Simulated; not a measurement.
The elements of this relaxed trial crystal are hidden behind letters.

```
lattice vectors (Å)
  -4.0614    4.0614    4.0614
   4.0614   -4.0614    4.0614
   4.0614    4.0614   -4.0614
fractional positions
X 0.5000 0.0000 0.8641
X 0.0000 0.3641 0.5000
X 0.8641 0.5000 0.0000
X 0.5000 0.0000 0.3641
X 0.1359 0.1359 0.1359
X 0.0000 0.8641 0.5000
X 0.3641 0.5000 0.0000
X 0.6359 0.6359 0.6359
Z 0.6250 0.3750 0.2500
Z 0.1250 0.7500 0.8750
Z 0.7500 0.8750 0.1250
Z 0.8750 0.1250 0.7500
Z 0.3750 0.2500 0.6250
Z 0.2500 0.6250 0.3750
```

All numbers below come from DFT PBE, scalar-relativistic, plane waves, PAW. Cutoff 420 eV, Γ-centred 6×6×6 mesh (14-atom cell), Gaussian smearing of 0.10 eV, no spin polarisation.

```
Space group                               : I-43d (No. 220)
Conventional cell                         : a = 8.123 Å
Volume per atom                           : 19.14 Å³
Density                                   : 5.57 g/cm³
Formation energy                          : −0.79 eV/atom
Gap on the 6×6×6 mesh of the 14-atom cell : 0 eV (a metal)
```

Energies are uncorrected and count from the elements' standard states at the same level.

**Question.** X is a d-block element of period 5 and Z is a p-block element of period 3. Which elements are they?

**Answer.** X = Zr, Z = Si, so the formula is Zr4Si3. Density times volume gives a mean mass of 5.57 × 19.14/1.6605 = 64.2 u per atom, and this set has 64.2 u. Zr is surrounded by 3 Si at 2.68 Å, 3 Si at 2.95 Å and 3 Zr at 3.16 Å; around Si lie 4 Zr at 2.68 Å and 4 Zr at 2.95 Å. Other sets within the hints have nearly the same mass, so mass alone doesn't settle it; this one was computed.

A later test with randomly moved atoms came back to the same energy, though modes that don't fit the test's cell weren't probed.

Wall times with 14 atoms in the input, where recorded: PBE single point, 35 s; PBE cell relaxation (2 runs), 26 to 93 s each. They ran on one thread of Intel Xeon Platinum 8488C (Sapphire Rapids). Launch command: `dft run input.yaml --threads 1 --pin off --max-ram 2560MiB --backend cpu --events-out ev --progress --plain --runs-dir out`. Each time covers all that its run computed. The hosts were shared, so the times are rough. The program was a development build.
